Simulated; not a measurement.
**Quadrupolar parameters in La2MgTiO6**

The cell is an entry of the Crystallography Open Database (COD), ions relaxed with PBE at fixed cell.

```cif
data_La2MgTiO6
_symmetry_space_group_name_H-M 'P2_1/c'
_symmetry_Int_Tables_number 14
_cell_length_a 5.5467
_cell_length_b 5.5616
_cell_length_c 9.6026
_cell_angle_alpha 90.000
_cell_angle_beta 125.243
_cell_angle_gamma 90.000
loop_
_atom_site_label
_atom_site_type_symbol
_atom_site_symmetry_multiplicity
_atom_site_Wyckoff_symbol
_atom_site_fract_x
_atom_site_fract_y
_atom_site_fract_z
La La 4 e 0.7438 0.0339 0.7507
Mg Mg 2 c 0.0000 0.0000 0.5000
Ti Ti 2 b 0.5000 0.5000 0.5000
O9 O 4 e 0.2623 0.2930 0.5416
O13 O 4 e 0.3370 0.7814 0.5432
O17 O 4 e 0.8234 0.4822 0.7434
```

One atom of each set is listed.

All values are calculated (DFT, LDA, plane waves and PAW, scalar-relativistic, 420 eV cutoff, Γ-centred 5×4×3 k-points, Fermi–Dirac smearing 0.02 eV), not measured.

Conventions: |V_zz| ≥ |V_yy| ≥ |V_xx|, η = (V_xx − V_yy)/V_zz, C_Q = eQV_zz/h.

139La: I = 7/2, Q = 206.0 mb; ²⁵Mg: I = 5/2, Q = 199.4 mb; Ti-47: I = 5/2, Q = 302.0 mb; O-17: I = 5/2, Q = -25.58 mb. Quadrupole moments are those of Pyykkö's year-2017 table.

(1) Give the quadrupolar parameters of the distinct sites.

Answers

(1) 

```csv
site,atoms,first shell,"V_xx, V_yy, V_zz (10²¹ V/m²)",η,C_Q (MHz)
La,4,8 O at 2.39–2.79 Å; also 2 O at 3.11–3.19 Å,"3.96, 7.77, -11.73",0.33,-58.4
Mg,2,6 O at 2.06 Å,"0.016, 0.12, -0.14",0.77,-0.656
Ti,2,6 O at 1.96–1.97 Å,"0.14, 0.54, -0.68",0.58,-4.96
O9,4,"1 Ti at 1.96 Å, 1 Mg at 2.06 Å, 1 La at 2.42 Å; also 3 La at 2.66–3.33 Å","-0.40, -1.01, 1.41",0.43,-0.875
O13,4,"1 Ti at 1.97 Å, 1 Mg at 2.06 Å, 1 La at 2.42 Å; also 3 La at 2.65–3.34 Å","-0.19, -1.17, 1.36",0.72,-0.839
O17,4,"1 Ti at 1.96 Å, 1 Mg at 2.06 Å, 1 La at 2.39 Å; also 3 La at 2.54–3.19 Å","0.021, 0.81, -0.83",0.95,0.515
```

At O9 V_zz stands upright on the plane through its three neighbours (within 12°).

At this cell the LDA pressure is -6 GPa, so with LDA the cell would shrink if it were relaxed. Without spin–orbit coupling (the program notes it for La) the gradients can shift by some per cent, and by up to a factor of two, as the program warns. Where η is near 1 the sign of V_zz means little.

Hardware: 1 thread of Intel Xeon Platinum 8488C (Sapphire Rapids) (x86_64; 16 cores open to the job, memory cap 3.0 GiB, no GPU), a shared host with a load of 0.1 a core. Wall time 51 s, CPU time 42 s, peak memory 0.88 GiB.
